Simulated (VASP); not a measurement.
# Co (Fd-3m) in VASP: single point with PBE

Aim: the single point of Co with PBE.

Program: VASP 6.6.1. These are calculated values, not measurements. Logs are shortened: lines on timing, memory, paths and dates and some standing lists are left out, and cuts for length are marked.

## 1. The undisturbed crystal

Symmetry: Fd-3m, No. 227, cubic system. The conventional cell has a = 5.079 Å, b = 5.079 Å, c = 5.079 Å, α = 90.00°, β = 90.00°, γ = 90.00°. Co (site symmetry -43m) has 4 Co at 2.20 Å as nearest neighbours.

This isn't the form of Co at room conditions, which is hcp.

## 2. Single point, PBE, collinear spin, typed start (volume scaled by 1.06)

INCAR

```
SYSTEM = Co
PREC     = Accurate       ! precision mode
ENCUT    = 520            ! plane-wave cutoff, eV
EDIFF    = 1E-6           ! SCF threshold, eV
ISMEAR   = -1             ! smearing method
SIGMA    = 0.05           ! smearing width, eV
LREAL    = .False.        ! projectors in reciprocal space
LASPH    = .True.         ! aspherical terms in the spheres
NELM     = 150            ! most SCF steps
ALGO     = Normal         ! electronic algorithm
ISIF     = 2              ! what is computed and relaxed
LWAVE    = .False.        ! write WAVECAR
LCHARG   = .False.        ! write CHGCAR
ISPIN    = 2              ! spin polarisation
MAGMOM   = 2 2            ! initial moments
LORBIT   = 11             ! projections on sites
LMAXMIX  = 4              ! l up to which the mixer works
GGA      = PE             ! functional
NBANDS   = 20             ! bands
```

KPOINTS

```
Automatic mesh
0
Gamma
  12 12 12
  0 0 0
```

POSCAR

```
Co
1.0
    0.0000000000      2.5890946815      2.5890946815
    2.5890946815      0.0000000000      2.5890946815
    2.5890946815      2.5890946815      0.0000000000
Co
2
Direct
    0.0000000000      0.0000000000      0.0000000000
    0.2500000000      0.2500000000      0.2500000000
```

Potentials or basis: VASP PAW PBE potentials, release 64 (Co).

Command:

```console
cat potpaw_PBE.64/Co/POTCAR > POTCAR
mpirun -np 1 vasp_std > vasp.out
```

OUTCAR:

```text
SYSTEM = Co
   PREC = Accurate
   ENCUT = 520
   EDIFF = 1E-6
   ISMEAR = -1
   LREAL = .False.
   LASPH = .True.
   NELM = 150
   ISIF = 2
   ISPIN = 2
   LORBIT = 11
   GGA = PE

 ion  position               nearest neighbor table
   1  0.000  0.000  0.000-   2 2.24   2 2.24   2 2.24   2 2.24
   2  0.250  0.250  0.250-   1 2.24   1 2.24   1 2.24   1 2.24

  LATTYP: Found a face centered cubic cell.
 ALAT       =     5.1781893630

  Lattice vectors:

 A1 = (   0.0000000000,   2.5890946815,   2.5890946815)
 A2 = (   2.5890946815,   0.0000000000,   2.5890946815)
 A3 = (   2.5890946815,   2.5890946815,   0.0000000000)

Analysis of symmetry for initial positions (statically):
=====================================================================
 Subroutine PRICEL returns:
 Original cell was already a primitive cell.

 Routine SETGRP: Setting up the symmetry group for a
 face centered cubic supercell.

 Subroutine GETGRP returns: Found 48 space group operations
 (whereof 24 operations were pure point group operations)
 out of a pool of 48 trial point group operations.

The static configuration has the point symmetry T_d .
 The point group associated with its full space group is O_h .

Analysis of symmetry for dynamics (positions and initial velocities):
=====================================================================
 Subroutine PRICEL returns:
 Original cell was already a primitive cell.

 Routine SETGRP: Setting up the symmetry group for a
 face centered cubic supercell.

 Subroutine GETGRP returns: Found 48 space group operations
 (whereof 24 operations were pure point group operations)
 out of a pool of 48 trial point group operations.

The dynamic configuration has the point symmetry T_d .
 The point group associated with its full space group is O_h .

Analysis of structural, dynamic, and magnetic symmetry:
=====================================================================
 Subroutine PRICEL returns:
 Original cell was already a primitive cell.

 Routine SETGRP: Setting up the symmetry group for a
 face centered cubic supercell.

 Subroutine GETGRP returns: Found 48 space group operations
 (whereof 24 operations were pure point group operations)
 out of a pool of 48 trial point group operations.

The overall configuration has the point symmetry T_d .
 The point group associated with its full space group is O_h .

 Subroutine INISYM returns: Found 48 space group operations
 (whereof 24 operations are pure point group operations),
 and found     1 'primitive' translations

----------------------------------------------------------------------------------------

                                     Primitive cell

  volume of cell :      34.7115

  direct lattice vectors                    reciprocal lattice vectors
     0.000000000  2.589094682  2.589094682    -0.193117696  0.193117696  0.193117696
     2.589094682  0.000000000  2.589094682     0.193117696 -0.193117696  0.193117696
     2.589094682  2.589094682  0.000000000     0.193117696  0.193117696 -0.193117696

  length of vectors
     3.661532813  3.661532813  3.661532813     0.334489662  0.334489662  0.334489662

  position of ions in fractional coordinates (direct lattice)
     0.000000000  0.000000000  0.000000000
     0.250000000  0.250000000  0.250000000

  ion indices of the primitive-cell ions
   primitive index   ion index
                 1           1
                 2           2

----------------------------------------------------------------------------------------

 KPOINTS: Automatic mesh

Automatic generation of k-mesh.
 Grid dimensions read from file:
 generate k-points for:   12   12   12

 Generating k-lattice:

  Cartesian coordinates                     Fractional coordinates (reciprocal lattice)
    -0.016093141  0.016093141  0.016093141     0.083333333  0.000000000  0.000000000
     0.016093141 -0.016093141  0.016093141     0.000000000  0.083333333  0.000000000
     0.016093141  0.016093141 -0.016093141     0.000000000  0.000000000  0.083333333

  Length of vectors
     0.027874138  0.027874138  0.027874138

  Shift w.r.t. Gamma in fractional coordinates (k-lattice)
     0.000000000  0.000000000  0.000000000

 Subroutine IBZKPT returns following result:
 ===========================================

 Found     72 irreducible k-points:

 Following reciprocal coordinates:
            Coordinates               Weight
  0.000000  0.000000  0.000000      1.000000
  0.083333  0.000000  0.000000      8.000000
  0.166667  0.000000  0.000000      8.000000
  0.250000  0.000000  0.000000      8.000000
  0.333333  0.000000  0.000000      8.000000
  0.416667  0.000000  0.000000      8.000000
[... 16 lines left out ...]
  0.500000  0.166667  0.000000     24.000000
 -0.416667  0.166667  0.000000     24.000000
 [... further k-points ...]
   k-points           NKPTS =     72   k-points in BZ     NKDIM =     72   number of bands    NBANDS=     20
   number of dos      NEDOS =    301   number of ions     NIONS =      2
   total plane-waves  NPLWV =  21952
   dimension x,y,z NGX =    28 NGY =   28 NGZ =   28
   dimension x,y,z NGXF=    56 NGYF=   56 NGZF=   56
   ions per type =               2
   NGX,Y,Z   is equivalent  to a cutoff of  12.71, 12.71, 12.71 a.u.
   NGXF,Y,Z  is equivalent  to a cutoff of  25.43, 25.43, 25.43 a.u.
 SYSTEM =  Co
   PREC   = accura    normal or accurate (medium, high low for compatibility)
   ISTART =      0    job   : 0-new  1-cont  2-samecut
   ICHARG =      2    charge: 1-file 2-atom 10-const
   ISPIN  =      2    spin polarized calculation?
   LNONCOLLINEAR =      F non collinear calculations
   LSORBIT =      F    spin-orbit coupling
   LASPH  =      T    aspherical Exc in radial PAW
   ENCUT  =  520.0 eV  38.22 Ry    6.18 a.u.   6.81  6.81  6.81*2*pi/ulx,y,z
   NELM   =    150;   NELMIN=  2; NELMDL= -5     # of ELM steps
   EDIFF  = 0.1E-05   stopping-criterion for ELM
   LREAL  =      F    real-space projection
   EDIFFG = 0.1E-04   stopping-criterion for IOM
   NSW    =      0    number of steps for IOM
   IBRION =     -1    ionic relax: 0-MD 1-quasi-New 2-CG
   NFREE  =      0    steps in history (QN), initial steepest desc. (CG)
   ISIF   =      2    stress and relaxation
   ISYM   =      2    0-nonsym 1-usesym 2-fastsym
   POTIM  = 0.5000    time-step for ionic-motion
   TEBEG  =    0.0;   TEEND  =   0.0 temperature during run
   PSTRESS=    0.0 pullay stress
   NELECT =      18.0000    total number of electrons
   NUPDOWN=      -1.0000    fix difference up-down
   EMIN   =  10.00;   EMAX   =-10.00  energy-range for DOS
   EFERMI =   0.00;   METHOD = LEGACY
   ISMEAR =    -1;   SIGMA  =   0.05  broadening in eV -4-tet -1-fermi 0-gaus
   EFERMI_NEDOS =   21; number of points for ismear=-14 and -15
   IALGO  =     38    algorithm
   IMIX   =      4    mixing-type and parameters
     AMIX     =   0.40;   BMIX     =  1.00
     AMIX_MAG =   1.60;   BMIX_MAG =  1.00
  volume/ion in A,a.u.               =      17.36       117.12
  Fermi-wavevector in a.u.,A,eV,Ry     =   1.315248  2.485459 23.536419  1.729878
  Thomas-Fermi vector in A             =   2.445444
   LORBIT       =     11    0 simple, 1 ext, 2 COOP (PROOUT), +10 PAW based schemes
   GGA     = PE    functional components
   LHFCALC =     F    Hartree Fock is set to
   AEXX    =    0.0000 exact exchange contribution
   IVDW    =     0    specifies the selected vdW correction
   LEPSILON=     F    determine dielectric tensor
   LRPA    =     F    only Hartree local field effects (RPA)
 spin polarized calculation
  energy-cutoff  :      520.00
  volume of cell :       34.71
 maximum number of plane-waves:       950
   NGX = 13   NGY = 13   NGZ = 13

 number of electron      17.9999993 magnetization       3.4888604

 Free energy of the ion-electron system (eV)
  ---------------------------------------------------
  ext. energy  EPLUGINS =         0.00000000
  ---------------------------------------------------
  free energy    TOTEN  =       -11.47970300 eV

  energy without entropy =      -11.46308113  energy(sigma->0) =      -11.47139207

 E-fermi :   4.7606     XC(G=0): -10.5617

 val. band max:        4.7552122420   @ k =  -0.4167   0.3333   0.0000
 cond. band min:       4.7705026795   @ k =  -0.2500   0.0833   0.0000
 fundamental gap:      0.0152904375
 Fermi energy:         4.7606449289

 spin component 1

 k-point     1 :       0.0000    0.0000    0.0000
  band No.  band energies     occupation
      1      -1.4360      1.00000
      2       1.5206      1.00000
      3       1.5206      1.00000
      4       1.7101      1.00000
      5       1.7101      1.00000
      6       1.7101      1.00000
[... 12 lines left out ...]
     19      19.2474      0.00000
     20      21.2767      0.00000
[... 507 lines left out ...]
 k-point    24 :      -0.4167    0.1667    0.0000
  band No.  band energies     occupation
      1       1.2236      1.00000
      2       1.4883      1.00000
      3       1.5092      1.00000
      4       1.6602      1.00000
      5       2.0016      1.00000
      6       2.0631      1.00000
[... 12 lines left out ...]
     19      23.2314      0.00000
     20      23.6033      0.00000

 [... further k-points ...]

 spin component 2

 k-point     1 :       0.0000    0.0000    0.0000
  band No.  band energies     occupation
      1      -1.3486      1.00000
      2       3.1729      1.00000
      3       3.1729      1.00000
      4       3.1729      1.00000
      5       3.2305      1.00000
      6       3.2305      1.00000
[... 12 lines left out ...]
     19      19.1900      0.00000
     20      21.2599      0.00000
[... 507 lines left out ...]
 k-point    24 :      -0.4167    0.1667    0.0000
  band No.  band energies     occupation
      1       1.9652      1.00000
      2       2.7153      1.00000
      3       3.0726      1.00000
      4       3.1710      1.00000
      5       3.4521      1.00000
      6       3.7080      1.00000
[... 12 lines left out ...]
     19      23.4799      0.00000
     20      23.8160      0.00000

 [... further k-points ...]

------------------------ aborting loop because EDIFF is reached ----------------------------------------

  FORCE on cell =-STRESS in cart. coord.  units (eV):
  Direction    XX          YY          ZZ          XY          YZ          ZX
  --------------------------------------------------------------------------------------
  -------------------------------------------------------------------------------------
  Total       -1.2020362     -1.2020362     -1.2020362      0.0000000     -0.0000000      0.0000000
  in kB      -55.4822823    -55.4822823    -55.4822823      0.0000000     -0.0000000      0.0000000
  external PRESSURE =     -55.4822823 kB  Pullay stress =       0.0000000 kB

 VOLUME and BASIS-vectors are now :
 -----------------------------------------------------------------------------
  energy-cutoff  :      520.00
  volume of cell :       34.71
      direct lattice vectors                 reciprocal lattice vectors
     0.000000000  2.589094682  2.589094682    -0.193117696  0.193117696  0.193117696
     2.589094682  0.000000000  2.589094682     0.193117696 -0.193117696  0.193117696
     2.589094682  2.589094682  0.000000000     0.193117696  0.193117696 -0.193117696

 POSITION                                       TOTAL-FORCE (eV/Angst)
 -----------------------------------------------------------------------------------
      0.00000      0.00000      0.00000        -0.000000     -0.000000     -0.000000
      1.29455      1.29455      1.29455         0.000000      0.000000      0.000000
 -----------------------------------------------------------------------------------
    total drift:                                0.000000      0.000000      0.000000

  FREE ENERGIE OF THE ION-ELECTRON SYSTEM (eV)
  ---------------------------------------------------
  free  energy   TOTEN  =       -11.4797030039 eV

  energy  without entropy=      -11.4630811338  energy(sigma->0) =      -11.47139207

 total charge

# of ion       s       p       d       tot
------------------------------------------
    1        0.514   0.317   7.282   8.113
    2        0.514   0.317   7.282   8.113
--------------------------------------------------
tot          1.028   0.634  14.565  16.227

 magnetization (x)

# of ion       s       p       d       tot
------------------------------------------
    1       -0.029  -0.016   1.793   1.748
    2       -0.029  -0.016   1.793   1.748
--------------------------------------------------
tot         -0.058  -0.032   3.586   3.496
```

It took 51 s on 1 thread of Intel Xeon 6975P-C (Granite Rapids), shared host; peak memory 0.21 GiB.

What came out:

- Free energy: -11.4797 eV
- Pressure: -5.5 GPa
- Band gap on the k mesh: none (metal or under the smearing width)
- Net moment: 3.49 μB per cell
- Site moments: Co +1.75 μB
- Valence electrons inside the program's atomic spheres: Co 8.11

Levels at points of the mesh, in eV from the Fermi level:
Spin up:
```tsv
k point	band 8	band 9	band 10	band 11	band 12	band 13	band 14	band 15
(0.00, 0.00, 0.00)	-1.61	-1.61	-0.77	-0.77	11.58	11.58	11.58	12.04
(0.50, 0.00, 0.00)	-1.40	-1.26	-0.81	-0.81	0.52	8.44	8.44	11.88
(0.50, 0.50, 0.00)	-1.97	-0.66	-0.66	1.06	1.06	4.45	4.45	9.19
```
Spin down:
```csv
k point,band 5,band 6,band 7,band 8,band 9,band 10
"(0.00, 0.00, 0.00)",-1.53,-1.53,0.03,0.03,0.03,1.34
"(0.50, 0.00, 0.00)",-1.46,-1.46,-1.07,0.54,0.54,1.06
"(0.50, 0.50, 0.00)",-1.36,-1.36,-0.05,-0.05,1.19,1.19
```
